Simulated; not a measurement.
# Ti2Te2Mo: start and end of a relaxation

Recipe of this trial structure of Ti2Te2Mo: random cell by space group and Wyckoff sites (P4mm, No. 99). The dimensions are guesses.

POSCAR.start

```
Ti Te Mo
1.0
     4.74730    0.00000    0.00000
     0.00000    4.74730    0.00000
     0.00000    0.00000    5.44946
Ti Te Mo
2 2 1
Direct
  0.50000 0.00000 0.98330
  0.00000 0.50000 0.98330
  0.50000 0.50000 0.58083
  0.00000 0.00000 0.09543
  0.50000 0.50000 0.97444
```

Theory: DFT PBE, scalar-relativistic, plane waves, PAW. Cutoff 420 eV, Gaussian smearing, Γ-centred meshes. Cell and atoms relax first on a coarse mesh, the cell is then made exact in the group found at 0.06 to 0.08 Å, and last on a converged mesh; the steps can't lower the symmetry of their start. No spin polarisation.

POSCAR.end

```
Ti Te Mo
1.0
     4.12877    0.00000    0.00000
     0.00000    4.12877    0.00000
     0.00000    0.00000    6.59442
Ti Te Mo
2 2 1
Direct
  0.50000 0.00000 0.87015
  0.00000 0.50000 0.87015
  0.50000 0.50000 0.57264
  0.00000 0.00000 0.17578
  0.50000 0.50000 0.12857
```

The symmetry stays P4mm (No. 99). The volume per atom shrinks by 8.5 %, from 24.6 to 22.5 Å³. The shortest distance goes from 2.14 Å (Te–Mo) to 2.68 Å (Ti–Mo). The ratio c/a of the conventional cell changes by a factor of 1.39. The end is written in a standard setting, so origin, axes and order of atoms can differ from the start's.

```json
{
  "Volume per atom": "22.48 Å³",
  "Density": "6.60 g/cm³",
  "Formation energy": "−0.22 eV/atom",
  "Gap on the 8×8×6 mesh of the 5-atom cell": "0 eV (a metal)"
}
```

Energies over the elements count from the elements' standard structures at the same level, with no fitted energy shifts.

The last run used Gaussian smearing of 0.10 eV. Spin–orbit coupling, which can matter for Te, is left out. The reference form of Te is held partly by dispersion forces, which this level lacks. Symmetry constrained the relaxation, so the result can be a saddle point. Another cell of the same search, in I4/mmm, lies 275 meV/atom lower, so this cell isn't the stable form at this level.

Wall times with 5 atoms in the input, where recorded: PBE single point, 16 s; PBE cell relaxation (3 runs), 43 s to 2 min each. They ran on one thread of Intel Xeon 6975P-C (Granite Rapids). Launch command: `dft run input.yaml --threads 1 --pin off --max-ram 2560MiB --backend cpu --events-out ev --progress --plain --runs-dir out`. Each time covers all that its run computed. The hosts were shared with other jobs. The program was a development build.
